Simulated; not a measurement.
**GdPd3 (AuCu3 type): zero-pressure volume and bulk modulus with PBEsol**

The task here is to estimate one member of a computed series from the others.

Computed with an electronic-structure code (DFT PBEsol with U = 6 eV on Gd 4f, scalar-relativistic, plane waves, PAW, unless a step's input says otherwise).

1 further run of the same task is left out (set aside as unsound or not needed).

## The system as given

Symmetry: Pm-3m, No. 221, cubic system. Conventional cell: a = 4.080 Å, b = 4.080 Å, c = 4.080 Å, α = 90.00°, β = 90.00°, γ = 90.00°. Around Gd (site symmetry m-3m) lie 12 Pd at 2.88 Å. Pd (site symmetry 4/mmm) has 4 Gd at 2.88 Å and 8 Pd at 2.88 Å as nearest neighbours.

Coordinates:

```xyz
4
Lattice="4.0800 0.0000 0.0000 0.0000 4.0800 0.0000 0.0000 0.0000 4.0800" Properties=species:S:1:pos:R:3 pbc="T T T"
Gd    0.0000    0.0000    0.0000
Pd    0.0000    2.0400    2.0400
Pd    2.0400    2.0400    0.0000
Pd    2.0400    0.0000    2.0400
```

At PBE+U (U_eff = 6 eV on Gd 4f), an earlier run found 7.58 GPa for this cell of 16.979 Å³/atom (8×8×8 mesh), metallic, moments in the atoms' spheres Gd 7.01 μB. The cell is compressed at this level.

Set-up of the first run:

Contents of input.yaml:

```yaml
crystal:
  lattice:
    - [4.0799977573, 0.0, 0.0]
    - [0.0, 4.0799977573, 0.0]
    - [0.0, 0.0, 4.0799977573]
  atoms:
    - { symbol: Gd, position: [0.0, 0.0, 0.0], spin: 7.71 }
    - { symbol: Pd, position: [0.0, 0.5, 0.5] }
    - { symbol: Pd, position: [0.5, 0.5, 0.0] }
    - { symbol: Pd, position: [0.5, 0.0, 0.5] }
basis:
  ecutwfc: 420
  ecutrho_ratio: 4
kpoints:
  mp_grid: { grid: [8, 8, 8] }
hamiltonian:
  xc: pbesol
  hubbard: { sites: [{ species: Gd, l: f, u_eff: 6.0 }] }
scf:
  occupations: { method: gaussian, width: 0.05 }
  lower_state_search: "off"
output:
  forces: true
  stress: true
  eigenvalues: true
  populations: true
  hubbard: { sites: [{ species: Gd, l: f }] }
magnetization:
  spin_polarized: true
checkpoint:
  read: start.run
  write: ck
  compress: false
  write_wavefunctions: false
  write_every: 100000
```

start.run holds the state of a PBE+U run on this cell.

Run with:

```sh
dft run input.yaml --threads 4 --pin off --max-ram 6144MiB --backend cpu --events-out ev --progress --plain --runs-dir out
```

Among the steps run: At the given cell; Stepping to 16.911 Å³/atom; Stepping to 16.973 Å³/atom; Volume × 0.98 of the new zero; Volume × 1.02 of the new zero; Volume × 0.96 of the new zero; Volume × 1.04 of the new zero.

One of the session's tables, all rows but one given; the rest of the session is left out.

```
volume (Å³/atom)  energy (meV/atom)  pressure (GPa)
          16.294              13.20            6.49
          16.633                  ?               ?
          16.973               0.00            0.00
          17.312               2.95           -2.72
          17.652              11.36           -5.14
```

Estimate the missing values for volume (Å³/atom) = 16.633.

Worked estimate for «energy (meV/atom)». A straight line through the neighbours (16.294, 13.20) and (16.973, 0.00) gives 13.20 + (0.00 − 13.20) × (16.633 − 16.294) / (16.973 − 16.294) = 6.61; a parabola fitted to 3 rows on both sides gives 3.42.

As computed: energy (meV/atom): 3.17; pressure (GPa): 3.06. In «energy (meV/atom)» the line misses by +3.44 and the parabola by +0.25.

volume (Å³/atom), energy (meV/atom) and a bar:
```
    16.29       13.2 ##############################
    16.63        3.2 #######
    16.97        0.0 
    17.31        3.0 #######
    17.65       11.4 ##########################
```

To keep in mind: Warnings in the runs' records: filled band counts differ across k points.

Wall times with 4 atoms in the input, where recorded: PBE+U single point, 3.5 s; PBEsol+U single point (7 runs), 3.8 to 6.1 s each. They ran on 4 threads of Arm Neoverse V2. This isn't a like-for-like benchmark. The hosts were shared with other jobs. The program was a development build.
